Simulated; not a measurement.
# ZnO: response to a displaced atom

Aim: deform ZnO (atom 2 (O) moved by (0.000, 0.000, 0.200) Å) and compute stress, forces and field gradients with LAPW, PAW and all-electron datasets made for the crystal.

Computed with an electronic-structure code (DFT PBE, scalar-relativistic, unless a step's input says otherwise).

1 further run of the same task is left out (set aside as unsound or not needed).

**1. The starting structure**

The structure is cubic, space group F-43m (No. 216). The conventional cell has a = 4.618 Å, b = 4.618 Å, c = 4.618 Å, α = 90.00°, β = 90.00°, γ = 90.00°. Zn (site symmetry -43m) is surrounded by 4 O at 2.00 Å. O (site symmetry -43m) is surrounded by 4 Zn at 2.00 Å.

Coordinates:

```xyz
2
Lattice="0.0000 2.3090 2.3090 2.3090 0.0000 2.3090 2.3090 2.3090 0.0000" Properties=species:S:1:pos:R:3 pbc="T T T"
Zn    0.0000    0.0000    0.0000
O     1.1545    1.1545    1.1545
```

Atoms are numbered in the order of the input: Zn1, O2.

**2. After the deformation**

Space group F-43m before, Imm2 after.

**3. All-electron LAPW**

The input, input.yaml:

```yaml
crystal:
  lattice:
    - [0.0, 2.3090115943, 2.3090115943]
    - [2.3090115943, 0.0, 2.3090115943]
    - [2.3090115943, 2.3090115943, 0.0]
  atoms:
    - { symbol: Zn, position: [0.0, 0.0, 0.0] }
    - { symbol: O, position: [0.2933085742, 0.2933085742, 0.2066914258] }
kpoints:
  mp_grid: { grid: [13, 13, 13] }
scf:
  occupations: { method: fermi_dirac, width: 0.03 }
hamiltonian:
  xc: pbe
  pseudopotentials: { kind: all_electron, lapw: { basis_error: 0.00025 } }
output:
  forces: true
  stress: true
  eigenvalues: true
```

Log, cut to the lines that bear on the results:

```text
LAPW: plane waves up to 11.950 Å⁻¹, error target 2.5e-4 eV per atom; small_component_spin mean_spin; O in spheres of 0.849 Å, 8 of its electrons in bands, Dirac shells []; Zn in spheres of 1.042 Å, 20 of its electrons in bands, Dirac shells []
[...]
Pseudopotentials: kind: all_electron
Pseudopotential: Zn, LAPW, valence charge 20, Koelling and Harmon's equation, gaussian nucleus
Pseudopotential: O, LAPW, valence charge 8, Koelling and Harmon's equation, gaussian nucleus
Functional definition: PBE
[...]
Crystal: 2 atoms, lattice volume = 24.621 Å³
Basis set: ecut = 544.0916279078689 eV, 725 PW (Γ), exchange–correlation at level 2
Bands: 18, of which v1, the nominal top of the filled ones, is band 14 counted from 1 (13 counted from 0)
Symmetry: 4 space group operations
Space group: Imm2 (ITA 44), of the structure as read, at distance tolerance 2.9e-5 Å
k-points: 343 of 2197 (time reversal used)
[...]
SCF iter   1: F=—  HF=-50923.324340 eV  |F-HF|=—  |Δ(HF+E_count)|=         —  Δρ=1.16e-1  dr2=4.10e0  ethr=1.46e-2  ⟨swp⟩=2.0  Hψ=39442  notcnv=0
[...]
the basis was enlarged: its passes take 505.2 KiB over the memory plan, 1 of 1 planned eigensolver slots
[...]
SCF iter   8: F=-50921.654849 eV  HF=-50921.654849 eV  |F-HF|=1.02e-8  |Δ(HF+E_count)|=   6.06e-7  Δρ=9.95e-6  dr2=2.97e-8  ethr=1.07e-8  ⟨swp⟩=2.4  Hψ=17330  notcnv=0
[...]
SCF converged after 8 iterations
Free energy (F): -50921.654849 eV
[...]
E sigma→0 (E₀):  -50921.654849 eV
Fermi energy:    8.931137 eV
[...]
--- Forces (eV/Å), atoms counted from 1 ---
  atom   1  Zn    -0.00000000    -0.00000000     1.13607156
  atom   2  O      0.00000000     0.00000000    -1.13605143
[...]
--- Stress (GPa, compression-positive) ---
        3.759817      -8.188152       0.000000
       -8.188152       3.759817       0.000000
        0.000000       0.000000       0.251672
  P = ⅓ Tr σ = 2.5904 GPa (25.904 kbar)
--- Band table (eV; the first three rows and the last of 343) ---
  k-point 0: bands = ["-496.3058", "-114.9799", "-69.2130", "-69.1679", "-69.1189", "-9.3467", "2.5517", "2.8294", "3.1196", "3.9998", "4.0173", "8.3475", "8.4813", "8.4999", "9.3022", "21.7354", "21.7827", "22.1073"]
[...]
```

Wall time 79 s (1 thread, shared host).

Read from it: pressure 2.59 GPa; gap on the k mesh 0.80 eV (an odd mesh misses the zone boundary); largest force 1.136 eV/Å.

**4. Frozen-core PAW**

Edit input.yaml of step 3 so:

```diff
@@ -14,3 +14,3 @@
   xc: pbe
-  pseudopotentials: { kind: all_electron, lapw: { basis_error: 0.00025 } }
+  pseudopotentials: { kind: paw }
 output:
@@ -19 +19,2 @@
   eigenvalues: true
+  efg: { contact_densities: true }
```

Log, cut to the lines that bear on the results:

```text
[...]
Pseudopotentials: kind: paw
Pseudopotential: Zn, paw, valence charge 12, recommended cutoff 420 eV (normal)
Pseudopotential: O, paw, valence charge 6, recommended cutoff 420 eV (normal)
[... 1 set-up line as earlier in the session ...]
[...]
Crystal: 2 atoms, lattice volume = 24.621 Å³
Basis set: ecut = 420 eV, 531 PW (Γ), exchange–correlation on 48×48×48 points (8 copies of the dense FFT grid, shifted against one another)
Bands: 13, of which v1, the nominal top of the filled ones, is band 9 counted from 1 (8 counted from 0)
[... 2 set-up lines as earlier in the session ...]
k-points: 343 of 2197 (time reversal used)
[...]
SCF iter   1: F=—  HF=-3886.714655 eV  |F-HF|=—  |Δ(HF+E_count)|=         —  Δρ=1.08e-3  dr2=1.15e-4  ethr=1.77e-3  ⟨swp⟩=5.4  Hψ=24364  notcnv=0
[...]
Fermi energy:    7.146331 eV
[...]
--- Forces (eV/Å), atoms counted from 1 ---
  atom   1  Zn     0.00000000     0.00000000     1.13179409
  atom   2  O      0.00000000     0.00000000    -1.13180458
[...]
--- Stress (GPa, compression-positive) ---
        3.825329      -8.190771       0.000000
       -8.190771       3.825329       0.000000
       -0.000000       0.000000       0.304416
  P = ⅓ Tr σ = 2.6517 GPa (26.517 kbar)
--- PAW observables at the nuclei: V_zz in 10²¹ V/m², potentials from the cell's mean, atoms counted from 1 ---
  atom   1  Zn V_zz =    -7.257811   η = 0.7173   by run symmetry: allowed
            electrostatic potential = -3944.336696 V   contact ρ = 166593.210295 e/Å³
  atom   2  O  V_zz =    +1.794588   η = 0.8650   by run symmetry: allowed
            electrostatic potential = -623.363467 V   contact ρ = 2157.050501 e/Å³
--- Band table (eV; the first three rows and the last of 343) ---
  k-point 0: bands = ["-11.1380", "0.7785", "1.0561", "1.3433", "2.2311", "2.2513", "6.5633", "6.7051", "6.7181", "7.5119", "19.9496", "19.9980", "20.3235"]
[...]
```

It took 5.5 s on 1 thread, shared host.

Result: pressure 2.65 GPa; gap on the k mesh 0.79 eV (an odd mesh misses the zone boundary); largest force 1.132 eV/Å; Vzz Zn1 -7.26 (η = 0.72), O2 1.79 (η = 0.86) (10²¹ V/m²).

**5. Datasets made for this crystal**

Edit input.yaml of step 4 so:

```diff
@@ -14,3 +14,3 @@
   xc: pbe
-  pseudopotentials: { kind: paw }
+  pseudopotentials: { kind: all_electron, datasets: crystal }
 output:
```

Log, cut to the lines that bear on the results:

```text
[...]
[... 1 set-up line as earlier in the session ...]
Pseudopotential: Zn, paw, valence charge 20, recommended cutoff 500 eV (normal), Koelling and Harmon's equation, gaussian nucleus
Pseudopotential: O, paw, valence charge 6, recommended cutoff 500 eV (normal), Koelling and Harmon's equation, gaussian nucleus
[... 1 set-up line as earlier in the session ...]
[...]
Crystal: 2 atoms, lattice volume = 24.621 Å³
Basis set: ecut = 500 eV, 609 PW (Γ), exchange–correlation on 48×48×48 points (8 copies of the dense FFT grid, shifted against one another)
Bands: 13, of which v1, the nominal top of the filled ones, is band 9 counted from 1 (8 counted from 0)
[... 2 set-up lines as earlier in the session ...]
k-points: 343 of 2197 (time reversal used)
[...]
--- Forces (eV/Å), atoms counted from 1 ---
  atom   1  Zn     0.00000000     0.00000000     1.13612656
  atom   2  O      0.00000000     0.00000000    -1.13611196
[...]
--- Stress (GPa, compression-positive) ---
        3.760998      -8.188269      -0.000000
       -8.188269       3.760998       0.000000
        0.000000       0.000000       0.252954
  P = ⅓ Tr σ = 2.5917 GPa (25.917 kbar)
  It holds what live shells' own plane waves past their cutoff add
--- PAW observables at the nuclei: V_zz in 10²¹ V/m², potentials from the cell's mean, atoms counted from 1 ---
  atom   1  Zn V_zz =    -7.334124   η = 0.7181   by run symmetry: allowed
            electrostatic potential = -3944.090167 V   contact ρ = 166664.508078 e/Å³
  atom   2  O  V_zz =    +1.759315   η = 0.8631   by run symmetry: allowed
            electrostatic potential = -623.418211 V   contact ρ = 2157.565412 e/Å³
--- Band table (eV; the first three rows and the last of 343) ---
  k-point 0: bands = ["-9.3465", "2.5518", "2.8295", "3.1196", "3.9998", "4.0173", "8.3476", "8.4814", "8.5001", "9.3024", "21.7355"]
[...]
```

Run time: 30 s. Hardware: 1 thread, shared host.

This run gives: pressure 2.59 GPa; gap on the k mesh 0.80 eV (an odd mesh misses the zone boundary); largest force 1.136 eV/Å; Vzz Zn1 -7.33 (η = 0.72), O2 1.76 (η = 0.86) (10²¹ V/m²).

**6. Side by side**

Stress (GPa, compression positive):

| method | xx | yy | zz | yz | xz | xy |
| --- | --- | --- | --- | --- | --- | --- |
| LAPW | 3.76 | 3.76 | 0.25 | 0.00 | 0.00 | -8.19 |
| PAW | 3.83 | 3.83 | 0.30 | 0.00 | 0.00 | -8.19 |
| crystal datasets | 3.76 | 3.76 | 0.25 | 0.00 | 0.00 | -8.19 |

Forces (eV/Å):

```csv
atom,LAPW x,LAPW y,LAPW z,PAW x,PAW y,PAW z,crystal datasets x,crystal datasets y,crystal datasets z
Zn1,0.000,0.000,1.136,0.000,0.000,1.132,0.000,0.000,1.136
O2,0.000,0.000,-1.136,0.000,0.000,-1.132,0.000,0.000,-1.136
```

```
          method  pressure (GPa)  gap on the k mesh (eV)  largest force (eV/Å)  Vzz Zn1 (10²¹ V/m²)  Vzz O2 (10²¹ V/m²)  SCF cycles, all passes   time
            LAPW            2.59                    0.80                 1.136                    –                   –                       8   79 s
             PAW            2.65                    0.79                 1.132                -7.26                1.79                       6  5.5 s
crystal datasets            2.59                    0.80                 1.136                -7.33                1.76                       9   30 s
```

**7. Outcome**

| quantity | value |
| --- | --- |
| pressure | LAPW 2.59, PAW 2.65, crystal datasets 2.59 GPa |
| largest shear or deviatoric stress (LAPW) | 8.19 GPa |
| force on O2 along the move | -1.136 eV/Å |

In words: O2 feels a force against its move, a stiffness of 5.68 eV/Å² with all periodic images moving together. No run of the undeformed cell stands beside it, so the pressure holds what the given cell had before the change. PAW: stress within 0.07 GPa of LAPW, forces within 4 meV/Å. Crystal datasets: stress within 0.01 GPa of LAPW, forces within 1 meV/Å.
